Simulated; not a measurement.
# Calculated ³⁷Cl NMR of the central transition for LiH2ClO

Cell: a COD entry, ions relaxed with PBE at fixed cell.

Space group Cmcm (No. 63); a = 7.6259, b = 7.7107, c = 7.6592 Å.

| site | Wyckoff | site symmetry | x | y | z |
| --- | --- | --- | --- | --- | --- |
| Li1 | 4b | 2/m.. | 0.5000 | 0.0000 | 0.0000 |
| Li3 | 4c | m2m | 0.5000 | 0.3201 | 0.2500 |
| H | 16h | 1 | 0.6006 | 0.6847 | 0.0714 |
| Cl | 8g | ..m | 0.2601 | 0.0304 | 0.2500 |
| O | 8f | m.. | 0.5000 | 0.7346 | 0.0072 |

One atom of each set is listed; the run and its k-mesh use a cell of 20 atoms with edges of 5.42, 5.42, 7.66 Å.

All values are calculated (DFT, r2SCAN, plane waves and PAW, scalar-relativistic, 500 eV cutoff, Γ-centred 4×4×3 k-points, Fermi–Dirac smearing 0.02 eV), not measured.

³⁷Cl has I = 3/2 and Q = -63.93 mb (Pyykkö 2018); at 18.8 T its Larmor frequency is ν₀ = 65.4 MHz. Only the quadrupole interaction is simulated: positions count from each site's isotropic chemical shift, and J coupling is left out, as are shift anisotropy and dipolar coupling, which fast spinning averages.

(1) Give C_Q, η, the quadrupolar product P_Q = |C_Q|(1 + η²/3)^½, the second-order isotropic shift and the breadth of the pattern (fast magic-angle spinning) for each Cl site.

Results:

(1) 

```tsv
site	first shell	C_Q (MHz)	η	P_Q (MHz)	δ_QIS (ppm)	breadth (kHz)
Cl	4 Li at 2.56–2.89 Å; also 2 H at 2.18 Å	1.48	0.78	1.63	-15.5	2.30
```

δ_QIS = −(ν_Q²/30ν₀²)[I(I+1) − 3/4](1 + η²/3) × 10⁶ ppm with ν_Q = 3|C_Q|/[2I(2I−1)]; it falls as 1/B₀² in ppm, and the breadth as 1/B₀ in kHz.

The largest force is 0.5 eV/Å, so the atoms aren't at the calculated equilibrium and relaxing them would move these values. The entry's hydrogen positions were far off; the other atoms hardly move on relaxation.

Cost: the run behind this (20 atoms in its input) took 38 s (wall time) on one thread of Intel Xeon Platinum 8375C (Ice Lake). The command was `dft run input.yaml --threads 1 --pin off --max-ram 2560MiB --backend cpu --events-out ev --progress --plain --runs-dir out`. The host was shared with other jobs. The program was a development build.
